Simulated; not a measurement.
All numbers below come from DFT PBE, scalar-relativistic, plane waves, PAW. All cells share a 420 eV cutoff and Γ-centred k meshes spaced at most about 0.3 Å⁻¹ (about 0.25 or finer for metals, 2π included). No spin polarisation.

These are static total energies at zero pressure.

Two relaxed structures of Ti₂W₃:

A.

```
CELL_PARAMETERS angstrom
-1.59156 1.59156 8.06450
1.59156 -1.59156 8.06450
1.59156 1.59156 -8.06450
ATOMIC_POSITIONS crystal
Ti 0.19380 0.19380 0.00000
Ti 0.80620 0.80620 0.00000
W 0.00000 0.00000 0.00000
W 0.59863 0.59863 0.00000
W 0.40137 0.40137 0.00000
```

B.

```
CELL_PARAMETERS angstrom
-1.59196 1.59196 7.94162
1.59196 -1.59196 7.94162
1.59196 1.59196 -7.94162
ATOMIC_POSITIONS crystal
Ti 0.90105 0.90105 0.00000
Ti 0.09895 0.09895 0.00000
W 0.70343 0.70343 0.00000
W 0.29657 0.29657 0.00000
W 0.50000 0.50000 0.00000
```

Problem. Which is lower in energy, and by how much?

Solution. A is lower, by 13 meV/atom. A has Ti and W ordered on bcc sites, space group I4/mmm (No. 139), 16.3 Å³/atom and no gap on its mesh; B has Ti and W ordered on bcc sites, space group I4/mmm (No. 139), 16.1 Å³/atom and no gap. Counting all near atoms (those within 1.25 times the shortest distance at each site; a plus sign parts nearer from farther groups), A has Ti 14, W 8+6 and B has Ti 8+6, W 8+6. Both come from invented guesses. Shaken at random and relaxed again, A came back. The lowest form computed isn't among them: it has Ti and W ordered on bcc sites, space group R-3m (No. 166), 16.1 Å³/atom and lies 59 meV/atom below the best shown.

The k mesh leaves some 4 meV/atom of noise in the energy of each metallic cell. Spin–orbit coupling, which can matter for W, is left out. Cells without such a test can be saddle points. Some types were kept out of the candidates beforehand, so the set may lack a known form.
